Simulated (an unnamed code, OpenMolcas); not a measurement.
## Errors in the atomisation enthalpy at 298 K

10 molecules with two or more fluorines; the atomisation enthalpy at 298 K in kJ/mol, computed less measured. Shapes, held fixed at every level: PBE0-D4/def2-TZVP. Flexible molecules stand in one conformer, not always the lowest. Thermal terms are harmonic and unscaled (PBE0-D4/def2-TZVP); the spin-orbit lowering of the free atoms is taken from their spectra. Programs: unnamed code, OpenMolcas 26.06. Measured values: Active Thermochemical Tables, CRC Handbook of Chemistry and Physics, NIST-JANAF tables.

Levels: A = HF/STO-3G; B = wB97X-V/def2-TZVPP; C = CCSD(T)/def2-SVP; D = CCSD(T)/CBS estimate.

```tsv
molecule	from tabulated heats	A	B	C	D
SF2 (sulfur difluoride)	732	-569	+2	-157	-5
B(OH)F2 (difluorohydroxyborane)	2280	-639	-5	-98	+6
CF4 (SMILES FC(F)(F)F)	1968	-885	+7	-93	-3
CHClF2 (difluorochloromethane)	1698	-568	+6	-111	-2
CHF3 (trifluoromethane)	1869	-689	+4	-96	-1
SiH2F2 (SMILES F[SiH2]F)	1836	-578	-23	-178	-9
C2F3N (cyanotrifluoromethane)	2640	-1236	+9	-140	-11
C2H2F2 (vinylidene fluoride)	2361	-613	+18	-99	+10
C2H3F3 (1,1,2-trifluoroethane)	3057	-812	-56	-214	-66
C2H4F2 (1,1-difluoroethane)	2965	-529	+6	-134	0
```

(1) Sum up the errors.

Answers

(1) 
```tsv
level	kind	mean error	mean absolute error	worst case
HF/STO-3G	Hartree–Fock	-711.8	711.8	C2F3N
wB97X-V/def2-TZVPP	range-separated hybrid	-3.2	13.6	C2H3F3
CCSD(T)/def2-SVP	coupled cluster or CI	-132.0	132.0	C2H3F3
CCSD(T)/CBS estimate	coupled cluster or CI	-8.1	11.3	C2H3F3
```

On this set CCSD(T)/CBS estimate has the smallest mean absolute error and HF/STO-3G the largest. HF/STO-3G is too low in 10 of 10; wB97X-V/def2-TZVPP is too high in 7 of 10; CCSD(T)/def2-SVP is too low in 10 of 10; CCSD(T)/CBS estimate is too low in 7 of 10. The heats of SF2, C2F3N come from older tables and can be uncertain by 10 kJ/mol or more. The tabulated values of B(OH)F2, SiH2F2, C2H2F2, C2H3F3 are in doubt (older tables, estimates, or at odds with other calculations) and kept here. Over the 6 molecules whose values aren't doubted the mean absolute errors are A 746.0; B 5.7; C 121.8; D 3.7. The smallest two are near a tie. Hartree–Fock lacks correlation and underbinds. Rows in very small basis sets show the basis more than the method. Correlated wave functions converge slowly with the basis. The CBS estimate extrapolates MP2 from def2-TZVPP and def2-QZVPP and adds CCSD(T) − MP2 in the triple-zeta set, cores frozen. The set is small.

Wall-clock times, where recorded: CCSD(T)/def2-SVP single point in the unnamed code (10 runs, 3 to 8 atoms), 0.3 to 4.4 s each on 2 to 4 threads; wB97X-V/def2-TZVPP single point in the unnamed code (10 runs, 3 to 8 atoms), 0.95 to 7 s each on 2 to 4 threads; PBE0-D4/def2-TZVP vibrational analysis in the unnamed code (10 runs, 3 to 8 atoms), 2.9 to 87 s each on 2 to 4 threads. They ran on various Arm Neoverse and Intel Xeon processors (where recorded). The times give a sense of scale, and aren't a controlled comparison. Some hosts were shared, and the unnamed code was a development build.
